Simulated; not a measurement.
The numbers come from plane-wave PAW DFT: PBE, spin-orbit coupling, 420 eV, 4×4×4 Γ-centred k points, gaussian occupations (width 0.0278 eV). Nothing was relaxed.

Computed maps in the lattice plane spanned by a (left to right, 7.36 Å, 22 points from zero) and b (bottom to top, 7.36 Å, 22 points from zero), 101° apart, at height 0.750 along c. The fields are smooth PAW ones with compensation charges, not the true ones near nuclei.

Valence density. Digits on a logarithmic scale: 0 up to 0.03 e/Å³, each further digit a factor of 1.6, 9 from 1.3 e/Å³ up:
```
6788875311246777654445
7876885312468888765556
8866875312578768865556
7888864213588568765556
6787653113578888654445
4555431012567876543334
2333210002355654322222
0111111001233332211000
0122332210011221110000
1245555320001223332000
2467876531002456653201
4688887531124678875312
5787588632246888886423
5786687532257875787423
5788886421368852886423
4678765321368878885323
4566654211357888864212
3455543210235676542001
3455543200023444320002
3455543200001222210012
3566654200012333321222
5678764200124555443333
```

**Question.** The cell is CsFe$_{2}$S$_{3}$. Which atoms lie within 0.2 Å of this plane, and where (fractions of a and b)?

**Answer.** Cs at (0.67, 0.33), S at (0.12, 0.88), S at (0.61, 0.84), S at (0.16, 0.39). The whole cell:
```xyz
12
Lattice="4.6693 5.6936 0.0000 4.6693 -5.6936 0.0000 0.0000 0.0000 -5.5149" Properties=species:S:1:pos:R:3 pbc="T T T"
Cs    4.6693    1.9210   -4.1362
Cs    4.6693   -1.9210   -1.3787
Fe    7.9630    0.0000    0.0000
Fe    1.3756    0.0000   -2.7575
Fe    1.3756    0.0000    0.0000
Fe    7.9630    0.0000   -2.7575
S     4.6693   -4.3522   -4.1362
S     4.6693    4.3522   -1.3787
S     6.7565   -1.2822   -4.1362
S     2.5821    1.2822   -1.3787
S     6.7565    1.2822   -1.3787
S     2.5821   -1.2822   -4.1362
```

The state carries no moments; the state need not be the lowest.

Origin: a known structure type with other elements, at an estimated volume, so it need not be a known compound. Caveats: started without moments under time reversal, so no moment could form; atoms or cell far from equilibrium.

Cost: the run behind this (12 atoms in its input) took 4.8 min of wall time on 4 threads (processor not recorded). The program was a development build.
